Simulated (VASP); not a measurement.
# BN: molecular dynamics with a thermostat, by thermostat

BN, F-43m (no. 216), 24 atoms in the cell. PBE, molecular dynamics; PAW potentials N, B (PBE set).

| Thermostat | Mean temperature (K) | Rise of the mean potential energy above the start (meV/atom) | Electronic steps per ionic step after the first |
|---|---|---|---|
| none (NVE) | 404 | 49.4 | 4.1 |
| velocity scaling every 10 steps | 785 | 100.4 | 4.1 |
| Nose-Hoover, SMASS 5 | 713 | 87.6 | 4.1 |
| Nose-Hoover, SMASS 0.1 | 728 | 95.8 | 4.3 |
| Andersen, probability 0.5 | 562 | 137.7 | 6.0 |
| Andersen, probability 0.05 | 672 | 91.6 | 5.4 |
| Langevin on one species | 648 | 70.7 | 5.1 |
| Langevin, friction 10/ps | 639 | 70.1 | 5.1 |
| Nose-Hoover chain of 4, period 10 steps, NRESPA 2, NS 3 | 820 | 100.5 | 4.1 |
| Nose-Hoover chain of 1, period 40 steps | 964 | 120.0 | 4.2 |
| CSVR, period 100 steps | 552 | 68.5 | 4.1 |

Limits: 120 fs of 24 atoms are too short for converged averages; the cell is only 4.2 Å across, so each atom moves in step with near copies of itself; row 5: redrawing many velocities at each step lowers the printed temperature under the true one.

## Input of the first row

INCAR:
```
GGA = PE ; PREC = Normal
ENCUT = 400 ; EDIFF = 1E-5
NELMIN = 4 ; NELM = 60
ALGO = Normal ; LREAL = Auto
LASPH = T ; ISMEAR = 0
SIGMA = 0.05 ; ISYM = 0
LWAVE = F ; LCHARG = F
IBRION = 0 ; NSW = 120
POTIM = 1.0 ; TEBEG = 800
TEEND = 800 ; ISIF = 2
RANDOM_SEED = 947094 0 0 ; MDALGO = 1
ANDERSEN_PROB = 0.0 ; KPAR = 8
```

KPOINTS:
```
k-points
0
Gamma
  3 3 2
```

POSCAR:
```
BN
1.0
    0.0000000000      3.6260020000      3.6260020000
    3.6260020000      0.0000000000      3.6260020000
    5.4390030000      5.4390030000      0.0000000000
N B
12 12
Direct
    0.1250000000      0.1250000000      0.0833333333
    0.1250000000      0.1250000000      0.4166666667
    0.1250000000      0.1250000000      0.7500000000
    0.1250000000      0.6250000000      0.0833333333
    0.1250000000      0.6250000000      0.4166666667
    0.1250000000      0.6250000000      0.7500000000
    0.6250000000      0.1250000000      0.0833333333
    0.6250000000      0.1250000000      0.4166666667
    0.6250000000      0.1250000000      0.7500000000
    0.6250000000      0.6250000000      0.0833333333
    0.6250000000      0.6250000000      0.4166666667
    0.6250000000      0.6250000000      0.7500000000
    0.0000000000      0.0000000000      0.0000000000
    0.0000000000      0.0000000000      0.3333333333
    0.0000000000      0.0000000000      0.6666666667
    0.0000000000      0.5000000000      0.0000000000
    0.0000000000      0.5000000000      0.3333333333
    0.0000000000      0.5000000000      0.6666666667
    0.5000000000      0.0000000000      0.0000000000
    0.5000000000      0.0000000000      0.3333333333
    0.5000000000      0.0000000000      0.6666666667
    0.5000000000      0.5000000000      0.0000000000
    0.5000000000      0.5000000000      0.3333333333
    0.5000000000      0.5000000000      0.6666666667
```

Commands:
```
cat potpaw_PBE.64/N/POTCAR potpaw_PBE.64/B/POTCAR > POTCAR
mpirun -np 8 vasp_std > vasp.out
```

Changes of the last row against the first:
```
- MDALGO = 1
- ANDERSEN_PROB = 0.0
+ MDALGO = 5
+ CSVR_PERIOD = 100
```

VASP 6.6.1 took 439 s on 8 cores (AMD EPYC 9R45 (Zen 5)), a shared host.
